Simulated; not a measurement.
Computed with DFT PBE, scalar-relativistic, plane waves, PAW. All cells share a 420 eV cutoff and Γ-centred k meshes spaced at most about 0.3 Å⁻¹ (about 0.25 or finer for metals, 2π included). No spin polarisation.

Each guess is relaxed in cell and atoms at zero pressure, on a coarse mesh first where it starts far from rest and then on a converged one. The steps can't lower the symmetry of the start, but it can rise. Energies are static (0 K, no zero-point motion).

Two unrelaxed guesses for ZnCd₂Se₃:

A.

```yaml
crystal:
  lattice:
    - [4.11221, 0.00000, 0.00000]
    - [-2.05611, 3.56128, 0.00000]
    - [0.00000, 0.00000, 20.13353]
  atoms:
    - { symbol: Zn, position: [0.66667, 0.33333, 0.00000] }
    - { symbol: Zn, position: [0.33333, 0.66667, 0.83333] }
    - { symbol: Cd, position: [0.66667, 0.33333, 0.33333] }
    - { symbol: Cd, position: [0.66667, 0.33333, 0.66667] }
    - { symbol: Cd, position: [0.33333, 0.66667, 0.16667] }
    - { symbol: Cd, position: [0.33333, 0.66667, 0.50000] }
    - { symbol: Se, position: [0.66667, 0.33333, 0.12500] }
    - { symbol: Se, position: [0.66667, 0.33333, 0.45833] }
    - { symbol: Se, position: [0.66667, 0.33333, 0.79167] }
    - { symbol: Se, position: [0.33333, 0.66667, 0.29167] }
    - { symbol: Se, position: [0.33333, 0.66667, 0.62500] }
    - { symbol: Se, position: [0.33333, 0.66667, 0.95833] }
```

B.

```yaml
crystal:
  lattice:
    - [4.07526, 0.00000, 0.00000]
    - [0.00000, 4.07526, 0.00000]
    - [0.00000, 0.00000, 8.97818]
  atoms:
    - { symbol: Zn, position: [0.00000, 0.00000, 0.00000] }
    - { symbol: Cd, position: [0.00000, 0.50000, 0.73150] }
    - { symbol: Cd, position: [0.50000, 0.00000, 0.26850] }
    - { symbol: Se, position: [0.00000, 0.50000, 0.38350] }
    - { symbol: Se, position: [0.50000, 0.00000, 0.61650] }
    - { symbol: Se, position: [0.50000, 0.50000, 0.00000] }
```

Problem. Which guess leads to the lower structure, and by how much?

Solution. A ends lower, by 0.35 eV/atom. A: P3m1 at 24.6 Å³/atom → P3m1 at 27.7 Å³/atom; B: P-4m2 at 24.9 Å³/atom → P-4m2 at 28.4 Å³/atom. Counting Se atoms around Cd and Zn (those within 1.25 times the shortest such distance or 1.15 times the sum of covalent radii, 1.27 where that leaves under three), the end of A has Zn 4, Cd 4 and the end of B has Zn 4, Cd 5. End of A. Conventional cell: a = 4.262 Å, c = 21.100 Å. Around Zn on its first site lie 4 Se at 2.49–2.57 Å; around Cd on its first site lie 4 Se at 2.65–2.67 Å; Se on its first site has 1 Zn at 2.49 Å and 3 Cd at 2.65 Å; 9 more sites not described. End of B. Conventional cell: a = 3.805 Å, c = 11.767 Å. Around Zn lie 4 Se at 2.69 Å; around Cd lie 5 Se at 2.76–2.83 Å; Se on a site of symmetry 2mm has 5 Cd at 2.76–2.83 Å; 1 more site not described.

Cells without such a test can be saddle points. Shaken at random and relaxed again, the end of A came back. Neither end is the lowest form computed: that has Zn and Cd ordered on zinc blende sites, space group I-4m2 (No. 119) and lies 12 meV/atom below the better end. No dispersion correction is applied, so the spacing and binding between layers, chains or molecules are poorly described (P-4m2), and this can change margins and order among such cells. Some types were kept out of the candidates beforehand, so the set may lack a known form.
